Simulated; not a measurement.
A free-standing buckled honeycomb monolayer of SbBi was relaxed with 5 functionals, cell and atoms free, the symmetry of the start kept (meshes: PBE 6×6×1, r2SCAN 6×6×1, PBEsol 6×6×1, LDA 6×6×1, HSE06 6×6×1). Values at 0 K without nuclear motion; spin polarisation is off, and the phase may be a hypothetical one.

The r2SCAN result:
```
Sb Bi
1.0
     4.21400    0.00000    0.00000
    -2.10700    3.64943    0.00000
     0.00000    0.00000   26.95119
Sb Bi
1 1
Direct
  0.33333 0.66667 0.31385
  0.66667 0.33333 0.37538
```
Periodic in the plane only; c spans the vacuum.

The sheet's in-plane cell has a = 4.214 Å, b = 4.214 Å (γ = 120.0°), and its outermost atoms lie 1.66 Å apart along the normal. Around Sb lie 3 Bi at 2.94 Å; around Bi lie 3 Sb at 2.94 Å.

**Question.** Order the functionals by the relaxed area, smallest first.
A. r2SCAN
B. LDA
C. PBEsol
D. HSE06
E. PBE

**Answer.** B (7.36 Å²/atom), C (7.51 Å²/atom), D (7.63 Å²/atom), A (7.69 Å²/atom), E (7.82 Å²/atom).

**Question.** How does the cell change with HSE06?

**Answer.** a = 4.199 Å; the area differs by -0.7 % from r2SCAN's. Sb is surrounded by 3 Bi at 2.93 Å; Bi is surrounded by 3 Sb at 2.93 Å.

**Question.** What lattice does LDA give?

**Answer.** a = 4.123 Å; the area differs by -4.3 % from r2SCAN's. Sb has 3 Bi at 2.90 Å; Bi has 3 Sb at 2.90 Å.

**Question.** Held at the r2SCAN cell, what mean stress do LDA and PBE find, and does its sign point to their own minimum?

**Answer.** Yes. LDA -1.08 N/m, and its relaxed area is -4.3 % from r2SCAN's; PBE +0.41 N/m, and its relaxed area is +1.6 % from r2SCAN's. Compression counts positive, so a positive stress asks for a larger cell.

Timing: 7 timed runs behind this (inputs of 2 atoms) took 5.7 s to 3.1 min of wall time each (median 18 s), on 2 threads of AMD EPYC 7R13 (Zen 3), plus one NVIDIA H100 GPU for 5 of the runs. Of these: PBEsol relaxation, 5.7 s on one NVIDIA H100 GPU, with 2 threads; PBE band structure, 9.7 s on 2 threads; r2SCAN relaxation, 35 s on one NVIDIA H100 GPU, with 2 threads; HSE06 relaxation, 3.1 min on one NVIDIA H100 GPU, with 2 threads. This isn't a like-for-like benchmark. The hosts were shared, so the times are rough. The program was a development build.
